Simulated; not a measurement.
HfZrSe₃: competing structures

Computed with an electronic-structure code, DFT PBE, scalar-relativistic, plane waves, PAW. Settings: cutoff 420 eV, Γ-centred meshes spaced at most about 0.3 Å⁻¹, and about 0.25 Å⁻¹ or finer for metals (2π included), Gaussian smearing. No spin polarisation.

Energies over the elements count from the elements' standard structures at the same level, with no fitted energy shifts.

All energies are static (0 K, no zero-point motion). Larger cells and other orderings weren't all tried, so the list isn't exhaustive. Weakly bound directions are ill-defined at this level, which has no dispersion term (P3m1 at 25.6 Å³/atom, P3m1 at 24.8 Å³/atom), and this can change margins and order among such cells. These runs have no spin–orbit coupling, which can matter for Hf. The reference form of Se is held partly by dispersion forces, which this level lacks.

Invented guesses were relaxed alike, and ends that match in structure were merged. ΔE counts from the first row. Coordination counts Se atoms around Hf and Zr (those within 1.25 times the shortest such distance or 1.15 times the sum of covalent radii).

```tsv
#	reached from	type and space group	atoms	Å³/atom	coordination	ΔE (meV/atom)	gap on mesh (eV)
1	a cell proposed by chemical analogy	R-3 (No. 148)	10	23.6	Hf 6, Zr 6	0	0.00
2	a cell proposed by chemical analogy	R-3 (No. 148)	10	24.0	Hf 6, Zr 6	74	0.00
3	a cell proposed by chemical analogy	P3m1 (No. 156)	5	25.6	Hf 6, Zr 6	97	0.00
4	a cell proposed by chemical analogy	P3m1 (No. 156)	5	24.8	Hf 6, Zr 6	108	0.00
```

The lowest: Space group R-3 (No. 148), trigonal, a = 6.484 Å, c = 19.436 Å. Zr on its first site has 6 Se at 2.72 Å and 6 Hf at 3.74 Å; Zr on its second site is surrounded by 6 Se at 2.71 Å and 2 Hf at 3.19 Å; around Hf lie 6 Se at 2.72–2.73 Å, 1 Zr at 3.19 Å, 3 Zr at 3.74 Å and 3 Hf at 3.74 Å; Se has 2 Zr at 2.71–2.72 Å and 2 Hf at 2.72–2.73 Å. Its energy over the elements is −1.31 eV/atom. It lies below the elements, which doesn't yet make it stable against other compounds or structures. An observed structure of this formula, if there is one, may be missing.

```cif
data_structure
_symmetry_space_group_name_H-M 'R-3:H'
_symmetry_Int_Tables_number 148
_cell_length_a 6.4836
_cell_length_b 6.4836
_cell_length_c 19.4364
_cell_angle_alpha 90.000
_cell_angle_beta 90.000
_cell_angle_gamma 120.000
_cell_volume 707.58
loop_
_atom_site_label
_atom_site_type_symbol
_atom_site_symmetry_multiplicity
_atom_site_Wyckoff_symbol
_atom_site_fract_x
_atom_site_fract_y
_atom_site_fract_z
_atom_site_occupancy
Zr1 Zr 3 a 0.00000 0.00000 0.00000 1
Zr2 Zr 3 b 0.33333 0.66667 0.16667 1
Hf1 Hf 6 c 0.33333 0.66667 0.00253 1
Se1 Se 18 f 0.99491 0.32520 0.24818 1
```

The second: Space group R-3 (No. 148), trigonal, a = 6.643 Å, c = 18.872 Å. Around Zr lie 6 Se at 2.73–2.74 Å and 1 Hf at 3.13 Å; Hf is surrounded by 6 Se at 2.69–2.71 Å and 1 Zr at 3.13 Å; Se has 2 Hf at 2.69–2.71 Å and 2 Zr at 2.73–2.74 Å. Counting Se atoms around Hf and Zr, the first and the second both have Hf 6, Zr 6. Cells relaxed within their symmetry can be saddle points. Some structure types and database cells were kept out of the candidates from the start, so a known form may be missing.
